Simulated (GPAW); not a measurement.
# Te2Os (Fm-3m) in GPAW: further runs

Aim: see how the results for Te2Os move with the level of theory and the settings. Levels: revPBE, BLYP, r2SCAN. Tasks: band structure.

Everything below comes from runs of GPAW 26.7.0. Logs are shortened: lines on timing, memory, paths and dates and some standing lists are left out, and cuts for length are marked. The log counts tension as positive stress, the text compression.

## Step 1: The crystal as given

The structure is cubic, space group Fm-3m (No. 225). Conventional cell: a = 6.711 Å, b = 6.711 Å, c = 6.711 Å, α = 90.00°, β = 90.00°, γ = 90.00°. Os (site symmetry m-3m) is surrounded by 8 Te at 2.91 Å. Around Te (site symmetry -43m) lie 4 Os at 2.91 Å.

The cell comes from a database or a generator and needn't be the stable form of this composition.

## Step 2: Band structure, revPBE

run.py reads:

```python
from ase import Atoms
from ase.dft.bandgap import bandgap
from ase.io import write
from ase.units import GPa
from gpaw import GPAW, PW

atoms = Atoms(['Os', 'Te', 'Te'],
              cell=[[0.0, 3.35546558, 3.35546558],
                    [3.35546558, 0.0, 3.35546558],
                    [3.35546558, 3.35546558, 0.0]],
              scaled_positions=[[0.0, 0.0, 0.0],
                                [0.25, 0.25, 0.25],
                                [0.75, 0.75, 0.75]],
              pbc=True)

calc = GPAW(mode=PW(600),
            xc='revPBE',
            kpts={'size': (7, 7, 7), 'gamma': True},
            occupations={'name': 'fermi-dirac', 'width': 0.05},
            nbands=25,
            convergence={'density': 1e-05, 'energy': 1e-05},
            maxiter=150,
            txt='gpaw.txt')
atoms.calc = calc
energy = atoms.get_potential_energy()
forces = atoms.get_forces()
stress = atoms.get_stress()
calc.write('gs.gpw')
write('result.traj', atoms)
print(f'Energy: {energy:.6f} eV')
print('Forces (eV/A):')
print(forces.round(4))
print('Stress (GPa):', (stress / GPa).round(3))
print('Fermi level:', round(calc.get_fermi_level(), 4), 'eV')
print(f'Gap: {bandgap(calc)[0]:.4f} eV, direct: {bandgap(calc, direct=True)[0]:.4f} eV')

path = atoms.cell.bandpath('GXWKGLUWLK,UX', npoints=60, eps=1e-4)
bs_calc = calc.fixed_density(kpts=path, symmetry='off', nbands=41,
                             convergence={'bands': 'CBM+6.0', 'eigenstates': 1e-6}, txt='bands.txt')
bs = bs_calc.band_structure()
bs.write('bs.json')
print(f'Gap on the path: {bandgap(bs_calc)[0]:.4f} eV')
```

Potentials or basis: the program's PAW data sets (release 1.2.1) made for this functional, pw.

Launch:

```bash
> OMP_NUM_THREADS=1 python run.py
```

gpaw.txt:

```text
__  _  _
 | _ |_)|_||  |
 |__||  | ||/\| - 26.7.0

Input parameters:
  mode=PW(ecut=600.0),
  convergence={'density': 1e-05, 'energy': 1e-05},
  kpts=MonkhorstPack(size=(7, 7, 7), gamma=True),
  maxiter=150,
  nbands=25,
  occupations=Occupations(name='fermi-dirac', width=0.05),
  xc=XC(name='revPBE')

Diagonalizing LCAO Hamiltonian
Converting LCAO to pw mode

                       Te

            Te

       Os

Atoms  # Å, Bohr magnetons
|   | symbol |        x |        y |        z |    initial magnetic moments |
|---|--------|----------|----------|----------|-----------------------------|
| 0 |     Os | 0.000000 | 0.000000 | 0.000000 | ( 0.0000,  0.0000,  0.0000) |
| 1 |     Te | 1.677733 | 1.677733 | 1.677733 | ( 0.0000,  0.0000,  0.0000) |
| 2 |     Te | 5.033198 | 5.033198 | 5.033198 | ( 0.0000,  0.0000,  0.0000) |

Unit cell  # Å
| periodic |        x |        y |        z |  lengths |    angles |
|----------|----------|----------|----------|----------|-----------|
|      yes | 0.000000 | 3.355466 | 3.355466 | 4.745345 | 60.000000 |
|      yes | 3.355466 | 0.000000 | 3.355466 | 4.745345 | 60.000000 |
|      yes | 3.355466 | 3.355466 | 0.000000 | 4.745345 | 60.000000 |

Number of symmetries: 48
Symmetry operations  # r_c * U_cc + t_c -> r_c
|    | kind |            matrix            |
|----|------|------------------------------|
|  0 |  σ   |  1, 0, 0,  1, 0,-1,  1,-1, 0 |
|  1 |  C2  |  1, 0, 0,  1,-1, 0,  1, 0,-1 |
|  2 |  E   |  1, 0, 0,  0, 1, 0,  0, 0, 1 |
|  3 |  σ   |  1, 0, 0,  0, 0, 1,  0, 1, 0 |
|  4 |  C4  |  1, 0,-1,  1, 0, 0,  1,-1, 0 |
|  5 |  S6  |  1, 0,-1,  1,-1, 0,  1, 0, 0 |
|  6 |  σ   |  1, 0,-1,  0, 1,-1,  0, 0,-1 |
|  7 |  C3  |  1, 0,-1,  0, 0,-1,  0, 1,-1 |
|  8 |  S6  |  1,-1, 0,  1, 0, 0,  1, 0,-1 |
|  9 |  C4  |  1,-1, 0,  1, 0,-1,  1, 0, 0 |
| 10 |  C3  |  1,-1, 0,  0,-1, 1,  0,-1, 0 |
| 11 |  σ   |  1,-1, 0,  0,-1, 0,  0,-1, 1 |
| 12 |  σ   |  0, 1, 0,  1, 0, 0,  0, 0, 1 |
| 13 |  C4  |  0, 1, 0,  0, 1,-1, -1, 1, 0 |
| 14 |  C3  |  0, 1, 0,  0, 0, 1,  1, 0, 0 |
| 15 |  S6  |  0, 1, 0, -1, 1, 0,  0, 1,-1 |
| 16 |  C2  |  0, 1,-1,  1, 0,-1,  0, 0,-1 |
| 17 |  σ   |  0, 1,-1,  0, 1, 0, -1, 1, 0 |
| 18 |  S4  |  0, 1,-1,  0, 0,-1,  1, 0,-1 |
| 19 |  C4  |  0, 1,-1, -1, 1, 0,  0, 1, 0 |
| 20 |  C3  |  0, 0, 1,  1, 0, 0,  0, 1, 0 |
| 21 |  σ   |  0, 0, 1,  0, 1, 0,  1, 0, 0 |
| 22 |  S6  |  0, 0, 1,  0,-1, 1, -1, 0, 1 |
| 23 |  C4  |  0, 0, 1, -1, 0, 1,  0,-1, 1 |
| 24 |  S4  |  0, 0,-1,  1, 0,-1,  0, 1,-1 |
| 25 |  C3  |  0, 0,-1,  0, 1,-1,  1, 0,-1 |
| 26 |  C2  |  0, 0,-1,  0,-1, 0, -1, 0, 0 |
| 27 |  S6  |  0, 0,-1, -1, 0, 0,  0,-1, 0 |
| 28 |  S4  |  0,-1, 1,  1,-1, 0,  0,-1, 0 |
| 29 |  C4  |  0,-1, 1,  0, 0, 1, -1, 0, 1 |
| 30 |  C2  |  0,-1, 1,  0,-1, 0,  1,-1, 0 |
| 31 |  σ   |  0,-1, 1, -1, 0, 1,  0, 0, 1 |
| 32 |  C3  |  0,-1, 0,  1,-1, 0,  0,-1, 1 |
| 33 |  S6  |  0,-1, 0,  0, 0,-1, -1, 0, 0 |
| 34 |  S4  |  0,-1, 0,  0,-1, 1,  1,-1, 0 |
| 35 |  C2  |  0,-1, 0, -1, 0, 0,  0, 0,-1 |
| 36 |  C2  | -1, 1, 0,  0, 1, 0,  0, 1,-1 |
| 37 |  S6  | -1, 1, 0,  0, 1,-1,  0, 1, 0 |
| 38 |  S4  | -1, 1, 0, -1, 0, 1, -1, 0, 0 |
| 39 |  C3  | -1, 1, 0, -1, 0, 0, -1, 0, 1 |
| 40 |  S6  | -1, 0, 1,  0, 0, 1,  0,-1, 1 |
| 41 |  C2  | -1, 0, 1,  0,-1, 1,  0, 0, 1 |
| 42 |  C3  | -1, 0, 1, -1, 1, 0, -1, 0, 0 |
| 43 |  S4  | -1, 0, 1, -1, 0, 0, -1, 1, 0 |
| 44 |  C2  | -1, 0, 0,  0, 0,-1,  0,-1, 0 |
| 45 |  i   | -1, 0, 0,  0,-1, 0,  0, 0,-1 |
| 46 |  σ   | -1, 0, 0, -1, 1, 0, -1, 0, 1 |
| 47 |  C2  | -1, 0, 0, -1, 0, 1, -1, 1, 0 |

BZ-sampling:
  Number of BZ points: 343
  Number of IBZ points: 20

  Monkhorst-Pack size: [7, 7, 7]
  Monkhorst-Pack shift: [0, 0, 0]

K-points  # in reciprocal-cell coordinates
|     |                                coordinates |     weight |
|-----|--------------------------------------------|------------|
|   0 | (  0.00000000,   0.00000000,   0.00000000) | 0.00291545 |
|   1 | (  0.14285714,   0.14285714,   0.00000000) | 0.01749271 |
|   2 | (  0.14285714,   0.14285714,   0.14285714) | 0.02332362 |
|   3 | (  0.28571429,   0.14285714,   0.14285714) | 0.03498542 |
|   4 | (  0.28571429,   0.28571429,   0.00000000) | 0.01749271 |
|   5 | (  0.28571429,   0.28571429,   0.14285714) | 0.06997085 |
|   6 | (  0.28571429,   0.28571429,   0.28571429) | 0.02332362 |
|   7 | (  0.42857143,  -0.28571429,  -0.28571429) | 0.03498542 |
|   8 | (  0.42857143,   0.28571429,  -0.42857143) | 0.13994169 |
|   9 | (  0.42857143,   0.28571429,  -0.28571429) | 0.06997085 |
| ... |                                            |            |
|  19 | (  0.42857143,   0.42857143,   0.42857143) | 0.02332362 |

Plane wave coefficients: 2565
Cutoff: 600.0 eV

Spin-components: 1 (collinear spins)
Bands:           25
Projectors:      16
Spin-degeneracy: 2
Datatype:        complex128

Parallelization:
  kpt:    1
  domain: 1
  band:   1

Density:
  Valence electrons: 26.0
  Components: 1
  Grid points: [27 27 27]
  Charge: 0.0  # |e|

Potential:
  Grid points: [27 27 27]

species:
  Os:
    name:    Osmium
    Z:       76.0
    valence: 14
    core:    62
    charge:  0.0  # [|e|]
    compensation charges:
      type: gauss
      rc: 0.39  # [Å]
      lmax: 2
    cutoffs:
      filter: 2.36  # [Å]
      core: 2.55  # [Å]
    projectors
    | kind |    occ | energy [eV] | rcut [Å] |
    |------|--------|-------------|----------|
    |   6s |  2.000 |      -6.055 |    1.349 |
    |   5p |  6.000 |     -50.823 |    1.397 |
    |   6p |  0.000 |      -1.239 |    1.397 |
    |   5d |  6.000 |      -6.221 |    1.244 |
    |    s |        |      21.157 |    1.349 |
    |    d |        |      20.990 |    1.244 |

    Using partial waves for Os as LCAO basis

  Te:
    name:    Tellurium
    Z:       52.0
    valence: 6
    core:    46
    charge:  0.0  # [|e|]
    compensation charges:
      type: gauss
      rc: 0.36  # [Å]
      lmax: 2
    cutoffs:
      filter: 2.09  # [Å]
      core: 3.17  # [Å]
    projectors
    | kind |    occ | energy [eV] | rcut [Å] |
    |------|--------|-------------|----------|
    |   5s |  2.000 |     -15.027 |    1.180 |
    |   5p |  4.000 |      -5.913 |    1.196 |
    |    s |        |      12.185 |    1.180 |
    |    p |        |      21.299 |    1.196 |
    |    d |        |       0.000 |    1.238 |

    Using partial waves for Te as LCAO basis

Reference energy: -838528.394042  # eV

eigensolver:
  PPCG
  Converge bands: occupied
  niter=2

density mixing:
  MSR1-Mixer
  Pratt-step length: 0.05
  Maximum mixing coefficient: 0.75
  Old densities: 10
  SVD Regularization: 0.005
  Good broyden scale: 1.0
  Trust region scale: 1.0
  Backstep threshold: 4.0
  History deletion threshold: 6.0
  Fourier metric: weight=20.0, sigma=0.015

occupation numbers:
  Fermi-Dirac:
    width: 0.0500  # eV

poisson solver:
  ecut: 4800.0  # eV

xc functional:
  name: revPBE with 2 nearest neighbor stencil

convergence criteria:
- Maximum integral of absolute [dens]ity change: 1e-05 electrons / valence electron
- Maximum [total energy] change in last 3 cyles: 1e-05 eV / valence electron
- Maximum integral of absolute [eigenst]ate change: 4e-08 eV^2 / valence electron
maximum number of iterations: 150

SCF iterations
|iter     | |      energy | eigst |  dens |
|---------|-|-------------|-------|-------|
|iter:   1| |  -16.352801 | +0.04 |       |
|iter:   2| |  -16.001538 | -1.84 | -0.98 |
|iter:   3| |  -15.617749 | -1.82 | -1.08 |
|iter:   4| |  -15.588697 | -3.30 | -1.38 |
|iter:   5| |  -15.578310 | -2.93 | -1.57 |
|iter:   6| |  -15.579270 | -4.11 | -2.32 |
|iter:   7| |  -15.579510 | -4.16 | -2.64 |
|iter:   8| |  -15.579519c| -5.93 | -3.60 |
|iter:   9| |  -15.579521c| -6.86 | -4.12 |
|iter:  10| |  -15.579521c| -7.57c| -4.81 |
|iter:  11| |  -15.579521c| -8.15c| -5.51c|

Converged in 11 steps
Energy contributions relative to reference atoms: (reference = -838528.394042)

Energy contributions:
  Kinetic:          -4.858056
  Coulomb:           4.108275
  Zero:             -0.020041
  External:          0.000000
  Xc:              -14.804274
  Entropy:          -0.010853
  Spinorbit:         0.000000
  ----------------------------
  Free energy:     -15.584947
  Extrapolated:    -15.579521

dipole moment: (-23.583604, -23.583604, -23.583604)  # |e|*Ang

Fermi level: 8.839
Eigenvalues  # (at kpt = [0.000, 0.000, 0.000])
| band index |      eig [eV] | occ [0-2] |
|------------|---------------|-----------|
|          0 |       -36.561 |     2.000 |
|        ... |               |           |
|          5 |         3.368 |     2.000 |
|          6 |         3.368 |     2.000 |
|          7 |         3.368 |     2.000 |
|          8 |         6.896 |     2.000 |
|          9 |         6.896 |     2.000 |
|         10 |         8.384 |     2.000 |
[... 8 lines left out ...]
|         19 |        11.592 |     0.000 |
|         20 |        15.080 |     0.000 |
|        ... |               |           |
|         24 |        24.717 |     0.000 |

No gap
No difference between direct/indirect transitions

Forces  # eV/Ang
|        x |        y |        z |
|----------|----------|----------|
|  0.00000 |  0.00000 | -0.00000 |  # Os   0
| -0.00000 |  0.00000 |  0.00000 |  # Te   1
| -0.00000 | -0.00000 |  0.00000 |  # Te   2

Stress tensor  # eV/Ang^3
|        x |         y |         z |
|----------|-----------|-----------|
| 0.044806 |  0.000000 |  0.000000 |
| 0.000000 |  0.044806 | -0.000000 |
| 0.000000 | -0.000000 |  0.044806 |

# Writing to gs.gpw (mode='')
```

Run time: 51 s. Hardware: 1 thread of Intel Xeon 6975P-C (Granite Rapids), shared host; peak memory 0.35 GiB.

Results:

| Property | Result |
| --- | --- |
| Free energy | -15.5849 eV |
| Pressure | -7.2 GPa |
| Band gap along the path | none (metal or under the smearing width) |

Levels at the corners of the path, in eV from the Fermi level:
```csv
point,band 10,band 11,band 12,band 13,band 14,band 15,band 16,band 17
Γ,-1.94,-0.45,-0.45,-0.45,1.72,1.72,1.72,2.67
X,-2.79,-2.25,-1.53,-0.36,1.76,2.35,2.74,2.74
W,-2.75,-1.71,-1.15,0.25,0.25,1.26,2.94,3.33
K,-2.65,-1.66,-1.39,-0.12,0.45,2.02,2.39,2.75
Γ,-1.94,-0.45,-0.45,-0.45,1.72,1.72,1.72,2.67
L,-3.09,-2.74,-1.77,-1.77,-0.29,1.78,1.78,4.74
U,-2.65,-1.66,-1.39,-0.12,0.45,2.02,2.39,2.75
W,-2.75,-1.71,-1.15,0.25,0.25,1.26,2.94,3.33
L,-3.09,-2.74,-1.77,-1.77,-0.29,1.78,1.78,4.74
K,-2.65,-1.66,-1.39,-0.12,0.45,2.02,2.39,2.75
U,-2.65,-1.66,-1.39,-0.12,0.45,2.02,2.39,2.75
X,-2.79,-2.25,-1.53,-0.36,1.76,2.35,2.74,2.74
```

Caveat: spin-orbit coupling is left out, which moves the levels of the heavy elements.

[end of part 1 of 3]
